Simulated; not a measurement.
An ordered 8-atom cell of MgZn3Te4 on the wurtzite lattice (P3m1) at its r2SCAN geometry, run at 2 levels of theory. The cell comes from a prototype generator: it can be a known phase or a hypothetical one. Spin polarisation is off.

The HSE06 input:
```yaml
crystal:
  lattice:
    - [4.3680062976, 0.0, 0.0]
    - [-2.1840031488, 3.7828044176, 0.0]
    - [0.0, 0.0, 14.453100655]
  atoms:
    - { symbol: Mg, position: [0.3333333333, 0.6666666667, 0.0013529618] }
    - { symbol: Zn, position: [0.3333333333, 0.6666666667, 0.5003993448] }
    - { symbol: Zn, position: [0.6666666667, 0.3333333333, 0.2565742307] }
    - { symbol: Zn, position: [0.6666666667, 0.3333333333, 0.744254096] }
    - { symbol: Te, position: [0.3333333333, 0.6666666667, 0.1954254147] }
    - { symbol: Te, position: [0.3333333333, 0.6666666667, 0.6841641916] }
    - { symbol: Te, position: [0.6666666667, 0.3333333333, 0.4401715073] }
    - { symbol: Te, position: [0.6666666667, 0.3333333333, 0.9276582532] }
kpoints:
  mp_grid: { grid: [6, 6, 2] }
  band_path:
    path:
      - [0.0, 0.0, 0.0]
      - [0.5, 0.0, 0.0]
      - [0.3333333333, 0.3333333333, 0.0]
      - [0.0, 0.0, 0.5]
      - [0.5, 0.0, 0.5]
      - [0.3333333333, 0.3333333333, 0.5]
    npoints: 1
hamiltonian:
  xc: hse06
scf:
  occupations: { method: fixed }
  n_extra_bands: 6
output:
  forces: true
  stress: true
  eigenvalues: true
  write_density: true
  write_potential: true
  elf: true
  volumetric_format: npy
```

Main results, then, where recorded, the levels near the gap in eV from the Fermi energy (columns number the bands from 0), one row a point of the path (Γ, M, K, A, L, H):
```
Crystal: 8 atoms, lattice volume = 238.813 Å³
Symmetry: 6 space group operations
Space group: P3m1 (ITA 156)
```
```
Basis set: ecut = 420 eV, 4675 PW (Γ)
Bands: 61, of which v1, the nominal top of the filled ones, is band 55 counted from 1 (54 counted from 0)
k-points: 14 of 72 (time reversal used)
Exchange kernel: α = 0.2500, screened, ω = 0.2079 Å⁻¹, Wigner–Seitz truncation, v(0) = 1046.8927 eV·Å³, q-mesh 6×6×2
hybrid outer 1: dexx = +4.378e-2 eV, tail = 3.45e-4 eV
hybrid outer 2: dexx = +5.352e-6 eV, tail = 1.02e-7 eV, Δε = 5.94e-3 eV, ΔF = 2.55e-2 eV/Å
hybrid outer 3: dexx = +2.001e-9 eV, tail = 1.39e-9 eV, Δε = 1.41e-4 eV, ΔF = 1.34e-4 eV/Å
Free energy (F): -39823.874608 eV
Fermi energy:    5.738339 eV
--- Forces (eV/Å), atoms counted from 1 ---
  atom   1  Mg      0.00000      0.00000      0.00906
  atom   2  Zn      0.00000      0.00000    -0.00657
  atom   3  Zn      0.00000      0.00000    -0.01805
  atom   4  Zn      0.00000      0.00000    -0.00817
  atom   5  Te      0.00000      0.00000    -0.05987
  atom   6  Te      0.00000      0.00000      0.01056
  atom   7  Te      0.00000      0.00000      0.00683
  atom   8  Te      0.00000      0.00000      0.06619
--- Stress (GPa, compression-positive) ---
        0.514826       0.000000       0.000000
        0.000000       0.514826       0.000000
        0.000000       0.000000       0.470294
  P = ⅓ Tr σ = 0.5000 GPa (5.000 kbar)
```
```tsv
band_52	band_53	band_54	band_55	band_56	band_57
-0.150	0.000	0.000	2.257	2.614	3.034
-1.527	-1.393	-0.846	2.941	2.980	3.375
-2.119	-1.303	-1.260	3.675	3.748	4.055
-0.236	-0.067	-0.067	2.570	2.797	3.055
-1.373	-1.139	-0.979	2.946	3.079	3.092
-1.819	-1.736	-1.670	4.166	4.472	4.527
```

With HSE06 the gap is 2.26 eV and direct, at Γ.

Task: Another run on the same cell gave
```
Basis set: ecut = 420 eV, 4675 PW (Γ)
Bands: 61, of which v1, the nominal top of the filled ones, is band 55 counted from 1 (54 counted from 0)
k-points: 14 of 72 (time reversal used)
hybrid outer 1: dexx = +6.120e-2 eV, tail = 4.04e-4 eV
hybrid outer 2: dexx = +8.306e-6 eV, tail = 1.57e-7 eV, Δε = 4.11e-3 eV, ΔF = 1.07e-2 eV/Å
hybrid outer 3: dexx = +3.378e-9 eV, tail = 5.55e-9 eV, Δε = 1.46e-4 eV, ΔF = 2.15e-4 eV/Å
Free energy (F): -39820.850376 eV
Fermi energy:    5.407710 eV
--- Forces (eV/Å), atoms counted from 1 ---
  atom   1  Mg      0.00000      0.00000      0.00901
  atom   2  Zn      0.00000      0.00000    -0.00559
  atom   3  Zn      0.00000      0.00000    -0.01572
  atom   4  Zn      0.00000      0.00000    -0.00882
  atom   5  Te      0.00000      0.00000    -0.04971
  atom   6  Te      0.00000      0.00000      0.00963
  atom   7  Te      0.00000      0.00000      0.00567
  atom   8  Te      0.00000      0.00000      0.05550
--- Stress (GPa, compression-positive) ---
        0.398341       0.000000       0.000000
        0.000000       0.398341       0.000000
        0.000000       0.000000       0.359699
  P = ⅓ Tr σ = 0.3855 GPa (3.855 kbar)
```
```tsv
band_52	band_53	band_54	band_55	band_56	band_57
-0.148	0.000	0.000	2.869	3.249	3.675
-1.560	-1.428	-0.868	3.585	3.631	4.028
-2.176	-1.327	-1.288	4.334	4.396	4.722
-0.245	-0.068	-0.068	3.207	3.430	3.686
-1.403	-1.167	-1.005	3.588	3.728	3.745
-1.865	-1.776	-1.708	4.820	5.149	5.187
```
Which level of theory gave it?

Result: It is PBE0, judged by the exchange loop and the size of the gap (a near hybrid could fit too), on 6×6×2; the blocks that differ from the first input, but for the band path:
```yaml
hamiltonian:
  xc: pbe0
```
PBE0 gives a direct gap of 2.87 eV at Γ. The mean stress, +0.4 GPa, is small, and the program warns that its thresholds are loose for a hybrid's stress.

Totals of different functionals can't be compared.

Spin-orbit coupling is left out, which matters wherever the heavy atoms make up the band edges.

The meshes of the hybrids are coarse, so their gaps aren't converged to the digits shown.

Wall time of the runs with 8 atoms in the input: PBE relaxation, 49 s; PBE band structure, 65 s; r2SCAN relaxation, 2 min; PBE0 single point, 11 min; HSE06 single point, 11 min. They ran on 4 threads of Arm Neoverse N1. Launch command: `dft run input.yaml --threads 4 --pin off --max-ram 5529MiB --backend cpu --events-out ev --progress --plain --runs-dir out`. This isn't a like-for-like benchmark. The hosts were shared with other jobs. The program was a development build.
